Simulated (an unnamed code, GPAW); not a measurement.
GeBr$_{2}$: GLLB-SC, run from Python

These are simulated results from GPAW 26.7.0, not measurements. The cell was built from a prototype and was relaxed with r2SCAN in plane waves (unnamed code). It may be hypothetical. It is a single sheet, repeated along a and b, with vacuum along c. All runs are without spin polarisation.

In-plane lattice: a = 4.026 Å, b = 4.026 Å, γ = 120.0°; thickness between the outer nuclei 3.21 Å. Around Ge lie 6 Br at 2.82 Å; around Br lie 3 Ge at 2.82 Å.

GLLB-SC is a model potential. Its fundamental gap is the Kohn-Sham gap plus a derivative discontinuity, which the script evaluates at the band edges among the listed k points. Its total energy isn't variational and serves nothing here.

run.py reads:

```python
import json
from ase import Atoms
from gpaw import GPAW, PW, FermiDirac

atoms = Atoms(['Ge', 'Br', 'Br'],
              cell=[[4.026346, 0.0, -0.0], [-2.013173, 3.486918, 0.0], [-0.0, 0.0, 29.515797]],
              scaled_positions=[[0.0, 0.0, 0.304921], [0.333333, 0.666667, 0.3593], [0.666667, 0.333333, 0.250543]],
              pbc=True)
calc = GPAW(mode=PW(400), xc='GLLBSC', kpts={'size': (6, 6, 1), 'gamma': True},
            occupations=FermiDirac(0.02), maxiter=100, legacy_gpaw=True, txt='gpaw.txt')
atoms.calc = calc
res = {'energy': atoms.get_potential_energy(force_consistent=True)}
res['electrons'] = calc.get_number_of_electrons()
res['k'] = calc.get_ibz_k_points().tolist()
res['levels'] = [calc.get_eigenvalues(kpt=i).tolist() for i in range(len(res['k']))]
points = [[0.0, 0.0, 0.0], [0.5, 0.0, 0.0], [0.333333, 0.333333, 0.0], [-0.130208, 0.260417, 0.0], [0.05, 0.0, 0.0]]
bands = calc.fixed_density(kpts=points, symmetry='off', nbands=round(res['electrons']) // 2 + 6, convergence={'bands': -2}, txt='bands.txt')
res['points'] = [bands.get_eigenvalues(kpt=i).tolist() for i in range(len(points))]
homo, lumo = bands.get_homo_lumo()
potential = calc.hamiltonian.xc.response.calculate_discontinuity_potential(homo, lumo)
res['discontinuity'] = bands.hamiltonian.xc.response.calculate_discontinuity(potential)
json.dump(res, open('results.json', 'w'))
print('free energy (eV):', round(res['energy'], 5))
```

Command: `python run.py`.

The log gpaw.txt, trimmed of paths, versions and times, then the last line on the terminal. An iter line gives the energy in eV and the logarithms of the changes of orbitals (plane waves alone) and density (c: converged):

```
___ ___ ___ _ _ _
 |   |   |_  | | | |

 | | | | | . | | | |

 |__ |  _|___|_____|  26.7.0
 |___|_|

Input parameters:
  kpts: {gamma: True,
         size: (6, 6, 1)}
  maxiter: 100
  mode: {ecut: 400.0,
         name: pw}
  occupations: {fixmagmom: False,
                name: fermi-dirac,
                width: 0.02}
  xc: GLLBSC

System changes: positions, numbers, cell, pbc, initial_charges, initial_magmoms

Initialize ...

species:
  Ge:
    name:    Germanium
    Z:       32.0
    valence: 4
    core:    28
    charge:  0.0  # [|e|]
    compensation charges:
      type: gauss
      rc: 0.32  # [Å]
      lmax: 2
    cutoffs:
      filter: 1.77  # [Å]
      core: 3.42  # [Å]
    projectors
    | kind |    occ | energy [eV] | rcut [Å] |

    |------|--------|-------------|----------|

    |   4s |  2.000 |     -13.001 |    1.005 |

    |   4p |  2.000 |      -5.408 |    1.005 |

    |    s |        |      14.211 |    1.005 |

    |    p |        |      21.803 |    1.005 |

    |    d |        |       0.000 |    1.005 |

    Using partial waves for Ge as LCAO basis

  Br:
    name:    Bromine
    Z:       35.0
    valence: 7
    core:    28
    charge:  0.0  # [|e|]
    compensation charges:
      type: gauss
      rc: 0.35  # [Å]
      lmax: 2
    cutoffs:
      filter: 1.98  # [Å]
      core: 2.38  # [Å]
    projectors
    | kind |    occ | energy [eV] | rcut [Å] |

    |------|--------|-------------|----------|

    |   4s |  2.000 |     -23.401 |    1.111 |

    |   4p |  5.000 |     -11.410 |    1.111 |

    |    s |        |       3.810 |    1.111 |

    |    p |        |      15.801 |    1.111 |

    |    d |        |       0.000 |    1.111 |

    Using partial waves for Br as LCAO basis

Reference energy: -198764.658940  # eV

Spin-paired calculation

Convergence criteria:
 Maximum [total energy] change in last 3 cyles: 0.0005 eV / valence electron
 Maximum integral of absolute [dens]ity change: 0.0001 electrons / valence electron
 Maximum integral of absolute [eigenst]ate change: 4e-08 eV^2 / valence electron
 Maximum number of scf [iter]ations: 100
 (Square brackets indicate name in SCF output, whereas a 'c' in
 the SCF output indicates the quantity has converged.)

Symmetries present (total): 1

  ( 1  0  0)
  ( 0  1  0)
  ( 0  0  1)

36 k-points: 6 x 6 x 1 Monkhorst-Pack grid + [1/12,1/12,0.000000]
20 k-points in the irreducible part of the Brillouin zone
       k-points in crystal coordinates                weights
   0:     0.00000000    0.00000000    0.00000000          1/36
   1:     0.00000000    0.16666667    0.00000000          2/36
   2:     0.00000000    0.33333333    0.00000000          2/36
   3:     0.00000000    0.50000000    0.00000000          1/36
   4:     0.16666667   -0.33333333    0.00000000          2/36
   5:     0.16666667   -0.16666667    0.00000000          2/36
   6:     0.16666667    0.00000000    0.00000000          2/36
   7:     0.16666667    0.16666667    0.00000000          2/36
   8:     0.16666667    0.33333333    0.00000000          2/36
   9:     0.16666667    0.50000000    0.00000000          2/36
          ...
  19:     0.50000000    0.50000000    0.00000000          1/36

Wave functions: Plane wave expansion
  Cutoff energy: 400.000 eV
  Number of coefficients (min, max): 7446, 7609
  Pulay-stress correction: 0.000000 eV/Ang^3 (de/decut=0.000000)
  Using FFTW library
  ScaLapack parameters: grid=1x1, blocksize=None
  Wavefunction extrapolation:
    Improved wavefunction reuse through dual PAW basis

Occupation numbers: Fermi-Dirac:
  width: 0.0200  # eV

Eigensolver
   Davidson(niter=2)

Densities:
  Coarse grid: 20*20*140 grid
  Fine grid: 40*40*280 grid
  Total Charge: 0.000000

Density mixing:
  Method: separate
  Backend: msr1
  Linear mixing parameter: 0.05
  old densities: 10
  Width of damping distribution: 1.1
  Damping of long wavelength oscillations: 20

Hamiltonian:
  XC and Coulomb potentials evaluated on a 40*40*280 grid
  Using the GLLBSC Exchange-Correlation functional
  External potential:
    NoExternalPotential

XC parameters: GLLBSC functional being used consists of
  -----------------------------------------------------------------------
  | Weight | Module     | Description                                   |

  -----------------------------------------------------------------------
  |  1.000 | SCREENING  | GGA_X_PBE_SOL with 2 nearest neighbor stencil |

  |  1.000 | RESPONSE   | eps=0.0500 eV                                 |

  |  1.000 | XC         | GGA_C_PBE_SOL with 2 nearest neighbor stencil |

  -----------------------------------------------------------------------

Total number of cores used: 1

Number of atoms: 3
Number of atomic orbitals: 12
Number of bands in calculation: 12
Number of valence electrons: 18
Bands to converge: occupied

... initialized

Initializing position-dependent things.

Density initialized from atomic densities
Creating initial wave functions:
  12 bands from LCAO basis set
Positions:
   0 Ge     0.000000    0.000000    8.999986    ( 0.0000,  0.0000,  0.0000)
   1 Br    -0.000002    2.324613   10.605026    ( 0.0000,  0.0000,  0.0000)
   2 Br     2.013175    1.162305    7.394976    ( 0.0000,  0.0000,  0.0000)

Unit cell:
           periodic     x           y           z      points  spacing
  1. axis:    yes    4.026346    0.000000   -0.000000    20     0.1743
  2. axis:    yes   -2.013173    3.486918    0.000000    20     0.1743
  3. axis:    yes   -0.000000    0.000000   29.515797   140     0.2108

  Lengths:   4.026346   4.026346  29.515797
  Angles:   90.000000  90.000000 119.999999

Effective grid spacing dv^(1/3) = 0.1949

iter:   1   -11.498064
iter:   2   -11.242131   -1.13  -1.05
iter:   3   -10.418080   -1.20  -1.04
iter:   4   -10.079185   -2.16  -0.96
iter:   5    -9.998544   -2.21  -1.11
iter:   6    -9.815348   -2.43  -1.50
iter:   7    -9.875318   -3.50  -2.13
iter:   8    -9.839741   -4.23  -2.61
iter:   9    -9.862820   -4.85  -2.65
iter:  10    -9.866278   -5.35  -3.14
iter:  11    -9.864051c  -5.60  -3.53
iter:  12    -9.856595   -5.78  -3.45
iter:  13    -9.860791c  -6.54  -3.51
iter:  14    -9.860777c  -7.19  -4.32c
iter:  15    -9.859206c  -7.42c -4.39c

Converged after 15 iterations.

Energy contributions relative to reference atoms: (reference = -198764.658940)

Kinetic:        +66.661786
Potential:      -64.667981
External:        +0.000000
XC:             -12.830957
Entropy (-ST):   -0.000000
Local:           +0.977947
SIC:             +0.000000
--------------------------
Free energy:     -9.859206
Extrapolated:    -9.859206

GLLBSC response reference energy: -6.23744 eV (from HOMO)

Showing only first 2 kpts
 Kpt  Band  Eigenvalues  Occupancy
  0     7     -7.61394    2.00000
  0     8     -6.66775    2.00000
  0     9     -3.45515    0.00000
  0    10     -2.33776    0.00000

  1     7     -7.52881    2.00000
  1     8     -6.26426    2.00000
  1     9     -2.87454    0.00000
  1    10     -2.21988    0.00000

Fermi level: -3.96427

Gap: 2.781 eV
Transition (v -> c):
  (s=0, k=4, n=8, [0.17, -0.33, 0.00]) -> (s=0, k=0, n=9, [0.00, 0.00, 0.00])
Direct/indirect transitions are different
Direct gap: 3.213 eV
Transition at: (s=0, k=0, n=8, [0.00, 0.00, 0.00])

free energy (eV): -9.85921
```

The gap in the log is over the mesh alone; results.json adds the listed points. GLLB-SC gives a gap of 3.91 eV (2.758 eV Kohn-Sham over the listed points plus 1.152 eV discontinuity). On the same cell, plane-wave PBE (unnamed code, 12×12×1 k points and the special points) gives a gap of 2.33 eV and r2SCAN a gap of 2.66 eV; on shared hosts these took about 9.1 and 28 core-seconds on the 3-atom cell. Semilocal gaps usually lie below measured ones.

Spin-orbit coupling is left out.
